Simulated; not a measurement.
Method: DFT PBE, scalar-relativistic, plane waves, PAW. All cells share a 420 eV cutoff and Γ-centred k meshes spaced about 0.3 Å⁻¹ or finer (0.25 for metals, 2π included). No spin polarisation.

Structures of Be₂ZnO₃, relaxed with PBE:

A.

Space group Cc (No. 9). a = 4.984 Å, b = 8.732 Å, c = 4.920 Å, α = 90.00°, β = 107.91°, γ = 90.00°
```json
{"atom": "Be", "site": "4a", "symmetry": "1", "x": "0.0052", "y": "0.4162", "z": "0.0005"}
{"atom": "Be", "site": "4a", "symmetry": "1", "x": "0.4961", "y": "0.2420", "z": "0.9993"}
{"atom": "Zn", "site": "4a", "symmetry": "1", "x": "0.0040", "y": "0.0870", "z": "0.0093"}
{"atom": "O", "site": "4a", "symmetry": "1", "x": "0.4182", "y": "0.0796", "z": "0.1387"}
{"atom": "O", "site": "4a", "symmetry": "1", "x": "0.3466", "y": "0.3910", "z": "0.0937"}
{"atom": "O", "site": "4a", "symmetry": "1", "x": "0.8549", "y": "0.2738", "z": "0.1334"}
```

B.

Space group Cmc2_1 (No. 36). a = 8.720 Å, b = 5.012 Å, c = 4.634 Å, α = 90.00°, β = 90.00°, γ = 90.00°
| atom | site | symmetry | x | y | z |
| --- | --- | --- | --- | --- | --- |
| Be | 8b | 1 | 0.6738 | 0.1601 | 0.5049 |
| Zn | 4a | m.. | 0.0000 | 0.8200 | 0.9956 |
| O | 8b | 1 | 0.6922 | 0.1436 | 0.8647 |
| O | 4a | m.. | 0.0000 | 0.2161 | 0.9295 |

C.

Space group Imm2 (No. 44). a = 2.839 Å, b = 8.648 Å, c = 4.135 Å, α = 90.00°, β = 90.00°, γ = 90.00°
```json
{"atom": "Be", "site": "4d", "symmetry": "m..", "x": "0.0000", "y": "0.3285", "z": "0.0033"}
{"atom": "Zn", "site": "2a", "symmetry": "mm2", "x": "0.0000", "y": "0.0000", "z": "0.0078"}
{"atom": "O", "site": "4d", "symmetry": "m..", "x": "0.0000", "y": "0.1890", "z": "0.2797"}
{"atom": "O", "site": "2b", "symmetry": "mm2", "x": "0.5000", "y": "0.0000", "z": "0.6762"}
```

With PBE the energies per atom relative to A are: B −43 meV, C −9 meV.

Question: Does r2SCAN, as single points on these cells at 500 eV, keep the order?

Answer: Two of them come within 10 meV/atom on cells that aren't relaxed at this level, so their order isn't resolved.

```tsv
cell	group	coarse PBE screen (meV/atom, to 10)	PBE, fine mesh (meV/atom)	r2SCAN at the PBE cell (meV/atom)	r2SCAN pressure (GPa)	gap PBE (eV)	gap r2SCAN (eV)
A	Cc	0	0	0	-5.6	3.55	4.14
B	Cmc2_1	-40	-43	-47	-5.7	3.75	4.34
C	Imm2	-10	-9	-9	-5.7	3.19	3.76
```

Energies count from A, gaps are read on the mesh, and pressure is positive in compression.

Kohn–Sham gaps at this level usually fall short of measured ones. With atoms moved at random, A, B and C came back.

Wall-clock times, where recorded: r2SCAN single point (3 runs, 6 to 12 atoms), 29 to 46 s each on one thread; PBE cell relaxation (3 runs, 6 to 12 atoms), 58 s to 2.1 min each on one thread; PBE phonon run, 19 min on 3 threads. They ran on Intel Xeon Platinum 8488C (Sapphire Rapids). Launch command of the longest: `dft run input.yaml --threads 3 --pin off --max-ram 7680MiB --backend cpu --events-out ev --progress --plain --runs-dir out`. Each time covers all that its run computed. The hosts were shared, and the program was a development build.
